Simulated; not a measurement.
All numbers below come from an electronic-structure code, DFT PBE, scalar-relativistic, plane waves, PAW. All cells share a 420 eV cutoff and Γ-centred k meshes spaced at most about 0.3 Å⁻¹ (about 0.25 or finer for metals, 2π included). No spin polarisation.

All energies are static (0 K, no zero-point motion).

Two relaxed structures of Ti3SiPd:

A.

Space group Cmmm (No. 65). a = 9.530 Å, b = 9.754 Å, c = 3.485 Å, α = 90.00°, β = 90.00°, γ = 90.00°
| atom | site | symmetry | x | y | z |
| --- | --- | --- | --- | --- | --- |
| Ti | 4j | m2m | 0.5000 | 0.3380 | 0.5000 |
| Ti | 4h | 2mm | 0.3222 | 0.0000 | 0.5000 |
| Ti | 4e | ..2/m | 0.2500 | 0.2500 | 0.0000 |
| Si | 4g | 2mm | 0.1278 | 0.0000 | 0.0000 |
| Pd | 4i | m2m | 0.5000 | 0.1335 | 0.0000 |

B.

Space group P4/mmm (No. 123). a = 3.497 Å, b = 3.497 Å, c = 7.432 Å, α = 90.00°, β = 90.00°, γ = 90.00°
```
atom  site  symmetry       x       y       z
  Ti    2h       4mm  0.5000  0.5000  0.3362
  Ti    1a     4/mmm  0.0000  0.0000  0.0000
  Si    1b     4/mmm  0.0000  0.0000  0.5000
  Pd    1c     4/mmm  0.5000  0.5000  0.0000
```

Task: Which form is favoured at zero pressure, and by what margin per atom?

Result: A is lower, by 0.53 eV/atom. A has space group Cmmm (No. 65), 16.2 Å³/atom and no gap on its mesh; B has space group P4/mmm (No. 123), 18.2 Å³/atom and no gap. Counting Pd or Ti atoms around Si (for each partner element, those within 1.25 times its shortest distance or 1.15 times the sum of covalent radii, where it is the nearest in units of that sum or under 1.3), A and B both have Si 8. A holds Si–Si pairs (shortest 2.44 Å); in B the shortest Si–Si distance is 3.50 Å. The denser one is the lower, and pressure would at first widen the difference. Both come from invented guesses.

Cells relaxed within their symmetry can be saddle points.
